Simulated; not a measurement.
# CsCl-type EuMg

Level of theory: DFT, PBE+U (U_eff = 6 eV on Eu 4f), scalar-relativistic, collinear spin; plane waves to 420 eV with PAW datasets, 8×8×4 k-mesh, Gaussian smearing of 0.05 eV. The datasets are the program's generated set soft_2.

```yaml
crystal:
  lattice:
    - [4.07061, 0.00000, 0.00000]
    - [0.00000, 4.07061, 4.07061]
    - [0.00000, 0.00000, 8.14122]
  atoms:
    - { symbol: Eu, position: [0.00000, 0.00000, 0.00000] }
    - { symbol: Mg, position: [0.50000, 0.50000, 0.00000] }
    - { symbol: Eu, position: [0.00000, 0.00000, 0.50000] }
    - { symbol: Mg, position: [0.50000, 0.50000, 0.50000] }
```

The cell came from substitution into a structure type; no database entry of this phase was matched, which doesn't show that none exists.

Magnetic state: antiferromagnetic, site spin moments Eu 7.06, -7.06 μB.

The geometry was relaxed with PBE+U and stays fixed; the gap of the first row includes a band path, the others are on their meshes. A negative pressure means that the level wants a smaller cell.

```tsv
level	k-mesh	gap (eV)	P (GPa)	largest spin moment (μB)	f electrons (Löwdin)
PBE+U (U_eff = 6 eV on Eu 4f)	8×8×4	metal	0.0	7.06	6.99
```

Task: One more run on this cell gave a gap of zero (metallic), a pressure of -0.8 GPa, a largest spin moment of 6.99 μB. Which level was it?
A. PBE+U (U_eff = 3 eV on Eu 4f) (8×8×4)
B. PBE+U (U_eff = 1 eV on Eu 4f) (8×8×4)
C. PBE+U (U_eff = 6 eV on Eu 4f) with spin–orbit coupling, moments started along [001] (8×8×4)
D. PBE+U (U_eff = 2 eV on Eu 4f) (8×8×4)

Result: B.

Task: One more run on this cell gave a gap of zero (metallic), a pressure of -0.4 GPa, a largest spin moment of 7.04 μB. Which level was it?
A. PBE+U (U_eff = 3 eV on Eu 4f) (8×8×4)
B. PBE+U (U_eff = 6 eV on Eu 4f) with spin–orbit coupling, moments started along [001] (8×8×4)
C. PBE+U (U_eff = 2 eV on Eu 4f) (8×8×4)
D. PBE+U (U_eff = 1 eV on Eu 4f) (8×8×4)

Result: A.

The levels offered and not asked for:
```json
{"level": "PBE+U (U_eff = 2 eV on Eu 4f)", "k-mesh": "8×8×4", "gap (eV)": "metal", "P (GPa)": "-0.5", "largest spin moment (μB)": "7.02", "f electrons (Löwdin)": "6.95"}
{"level": "PBE+U (U_eff = 6 eV on Eu 4f) with spin–orbit coupling, moments started along [001]", "k-mesh": "8×8×4", "gap (eV)": "metal", "P (GPa)": "-0.1", "largest spin moment (μB)": "6.54", "f electrons (Löwdin)": "6.98"}
```

**Why the levels differ.**

To first order a pressure P at this geometry moves the equilibrium volume by ΔV/V ≈ P/B0, with B0 = 21 GPa from PBE+U's equation of state: PBE+U (U_eff = 1 eV on Eu 4f) −0.78/21.4 = −3.7 %, about 32.5 Å³/atom; PBE+U (U_eff = 3 eV on Eu 4f) −0.35/21.4 = −1.6 %, about 33.2 Å³/atom; PBE+U (U_eff = 2 eV on Eu 4f) −0.54/21.4 = −2.5 %, about 32.9 Å³/atom; PBE+U (U_eff = 6 eV on Eu 4f) with spin–orbit coupling −0.07/21.4 = −0.3 %, about 33.6 Å³/atom (from 33.72). These are estimates, not relaxations.

From U = 1 to 6 eV on Eu the pressure goes from -0.8 to 0.0 GPa, the crystal stays metallic, and the largest spin moment goes from 6.99 to 7.06 μB. A larger U localises the open shell and takes it out of the bonding, so the cell wants to grow.

Site moments are integrated over atomic spheres, and over Gaussian weights of 0.5 Å with spin–orbit coupling, which catches less, so rows with and without it don't compare exactly; the coupling itself also lowers spin moments.

The run wasn't fully tested for a lower electronic state.

Pressures are a third of the stress tensor's trace.

Timing: 12 of the runs behind this (inputs of 4 atoms) took 24 s to 4.6 min of wall time each (median 30 s), on 2 threads of Arm Neoverse V1. For example: PBE+U single point (3 runs), 24 to 30 s each; PBE+U fixed-volume relaxation (7 runs), 28 to 66 s each; PBE+U single point with spin-orbit coupling, 4.6 min. Launch command: `dft run input.yaml --threads 2 --pin off --max-ram 2662MiB --backend cpu --events-out ev --progress --plain --runs-dir out`. Each time covers all that its run computed. The hosts were shared, and the program was a development build.
